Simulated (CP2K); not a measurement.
The system is TiO.

```
CELL_PARAMETERS angstrom
3.00939 0.00000 0.00000
0.00000 3.00939 0.00000
0.00000 0.00000 3.68042
ATOMIC_POSITIONS crystal
Ti 0.00000 0.00000 0.00000
O 0.00000 0.00000 0.50000
```

The cell was built by a generator and needn't be a form met in nature.

| Quantity | Value |
| --- | --- |
| Program | CP2K 2026.2 |
| Task | single point |
| Functional | PBE |
| Potentials or basis | POTENTIAL_UZH Ti GTH-PBE-q12, O GTH-PBE-q6; TZVP-MOLOPT-PBE-GTH basis |
| Density cutoff | 8163 eV |
| k mesh | 9 × 9 × 7 |
| Occupations | fermi-dirac, width 0.05 eV |
| Spin | no spin polarisation |

On this cell: pressure 0.7 GPa; largest force under 0.003 eV/Å; band gap on the k mesh none (metal or under the smearing width).

The same run follows on a disturbed copy (atoms moved at random, drawn with an rms of 0.05 Å):

```xyz
2
Lattice="3.0094 0.0000 0.0000 0.0000 3.0094 0.0000 0.0000 0.0000 3.6804" Properties=species:S:1:pos:R:3 pbc="T T T"
Ti    0.0324   -0.0172   -0.0344
O     0.0000    0.0543    1.8335
```

Question: What does the disturbed cell give?

Answer: The energy (extrapolated to zero smearing) moves by -1.6 meV/atom; pressure 0.4 GPa; largest force 0.407 eV/Å; band gap on the k mesh none (metal or under the smearing width).

Forces in eV/Å, atoms in the order of the input:
```
Ti   0.085 -0.193  0.340
O   -0.085  0.249 -0.311
```

Stress tensor (GPa, compression positive):
```
 0.22 -0.04  0.03
-0.04  0.20 -0.06
 0.03 -0.06  0.91
```

The energy falls, though the first cell shows no forces: that form is unstable against this distortion, unless noise or another electronic state is at work.

Caveats: the basis of atomic orbitals isn't converged, which shifts pressures, moduli and gaps; semilocal functionals often make such compounds metallic where correlation or magnetic order opens a gap, which also shifts bond lengths.

Timing: of two timed runs behind this (PBE single point; inputs of 2 atoms), the shorter needed 51 s of wall time and the longer 78 s, on one thread of Arm Neoverse V1. Launch command: `OMP_NUM_THREADS=1 cp2k.psmp -i tio_scf.inp -o tio_scf.out`. The hosts were shared, so the times are rough.
